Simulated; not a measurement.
Structure relaxation of CuSn3

Level of theory: DFT PBE, scalar-relativistic, plane waves, PAW.

The start puts CuSn3 on the A15 structure type (Pm-3n, No. 223), with Cu in place of Si, Sn in place of Cr, at a guessed volume.

Input of the last, converged step (default PAW datasets):

```yaml
crystal:
  lattice:
    - [5.7863305155, 0.0, 0.0]
    - [0.0, 5.7863305155, 0.0]
    - [0.0, 0.0, 5.7863305155]
  atoms:
    - { symbol: Cu, position: [0.0, 0.0, 0.0] }
    - { symbol: Cu, position: [0.5, 0.5, 0.5] }
    - { symbol: Sn, position: [0.0, 0.5, 0.25] }
    - { symbol: Sn, position: [0.0, 0.5, 0.75] }
    - { symbol: Sn, position: [0.25, 0.0, 0.5] }
    - { symbol: Sn, position: [0.75, 0.0, 0.5] }
    - { symbol: Sn, position: [0.5, 0.75, 0.0] }
    - { symbol: Sn, position: [0.5, 0.25, 0.0] }
basis:
  ecutwfc: 420
kpoints:
  mp_grid: { grid: [8, 8, 8] }
hamiltonian:
  xc: pbe
scf:
  occupations: { method: gaussian, width: 0.1 }
output:
  forces: true
  stress: true
  eigenvalues: true
relax:
  adjacent_minimum: "off"
  f_tol: 0.01
  max_steps: 80
  cell: { stress_tol: 0.05 }
```

Launched as:

```bash
dft run input.yaml --threads 1 --pin off --max-ram 2560MiB --backend cpu --events-out ev --progress --plain --runs-dir out
```

The run took 3.1 min on 1 thread of Intel(R) Xeon(R) Platinum 8259CL CPU @ 2.50GHz (Skylake/Cascade Lake) (shared host), peak memory 0.73 GiB.

The program printed at the end:

```
SCF converged after 6 iterations
Free energy (F): -49393.271644 eV
Harris-Foulkes:  -49393.271644 eV  (|F-HF|=2.91e-11)
Internal energy: -49393.244869 eV  (E = F + TS)
E sigma→0 (E₀):  -49393.258257 eV
Entropy (-TS):   -0.026774 eV (-3.347 meV/atom)
Fermi energy:    10.933458 eV
--- Per-component energies (eV) ---
  E_band       = -1407.644518
  E_kinetic    = 1713.690289
  E_local      = -15447.404424  (includes V_loc(G=0)·N_el)
  E_nonlocal   = 600.376607
  E_hartree    = 7788.833963
  E_xc         = -2471.990918
  E_vxc        = -802.798417  (∫ρ·V_xc dr)
  E_paw        = -28149.908526  (= ΣΔE_a)
  E_vpaw       = -3049.177721  (= ΣTr[D̂ρ^β])
  E_aug_tail   = 0.000591  (compensation charges beyond the density's cutoff)
  E_ewald      = -13426.842452
  E_smearing   = -0.026774  (= −TS)
  E_closure    = 0.000000  (closes the sum)
  Σ components = -49393.271644   (vs F -49393.271644, Δ=0.00e0)
--- Forces (eV/Å), atoms counted from 1 ---
  atom   1  Cu     0.00000000     0.00000000     0.00000000
  atom   2  Cu     0.00000000     0.00000000     0.00000000
  atom   3  Sn     0.00000000     0.00000000     0.00000000
  atom   4  Sn     0.00000000     0.00000000     0.00000000
  atom   5  Sn     0.00000000     0.00000000     0.00000000
  atom   6  Sn     0.00000000     0.00000000     0.00000000
  atom   7  Sn     0.00000000     0.00000000     0.00000000
  atom   8  Sn     0.00000000     0.00000000     0.00000000
  max |Σ_I F_I| component: 1.04e-17 eV/Å
--- Stress (GPa, compression-positive) ---
       -0.007605       0.000000       0.000000
        0.000000      -0.007605       0.000000
        0.000000       0.000000      -0.007605
  P = ⅓ Tr σ = -0.0076 GPa (-0.076 kbar)
--- Relaxed structure (3 steps of the walk, 3 accepted, 1 SCFs on fresh bases) ---
  F+E_penalty+E_count = -49393.27164374 eV   max|allowed force component| = 1.952e-17 eV/Å   (the final SCF, on the basis selected at the relaxed cell)
  cell:  # Å, volume = 195.9932 Å³
    - [5.808719, 0.000000, 0.000000]
    - [0.000000, 5.808719, 0.000000]
    - [0.000000, 0.000000, 5.808719]
  atoms:
    - { symbol: Cu, position: [0.000000, 0.000000, 0.000000] }
    - { symbol: Cu, position: [0.5, 0.5, 0.5] }
    - { symbol: Sn, position: [0.000000, 0.5, 0.25] }
    - { symbol: Sn, position: [0.000000, 0.5, 0.75] }
    - { symbol: Sn, position: [0.25, 0.000000, 0.5] }
    - { symbol: Sn, position: [0.75, 0.000000, 0.5] }
    - { symbol: Sn, position: [0.5, 0.75, 0.000000] }
    - { symbol: Sn, position: [0.5, 0.25, 0.000000] }
```

Total energies depend on the potentials used, so only differences within one code and one set of settings carry meaning.

The result has space group Pm-3n (No. 223). Cu is coordinated by 12 Sn at 3.25 Å; Sn has 2 Sn at 2.90 Å, 4 Cu at 3.25 Å and 8 Sn at 3.56 Å.

Against the elements it lies at 0.30 eV/atom. Energies over the elements count from the elements' standard structures at the same level, with no empirical corrections.

The k mesh leaves about 4 meV/atom of noise in metals.

Symmetry constrained the relaxation, so the result can be a saddle point.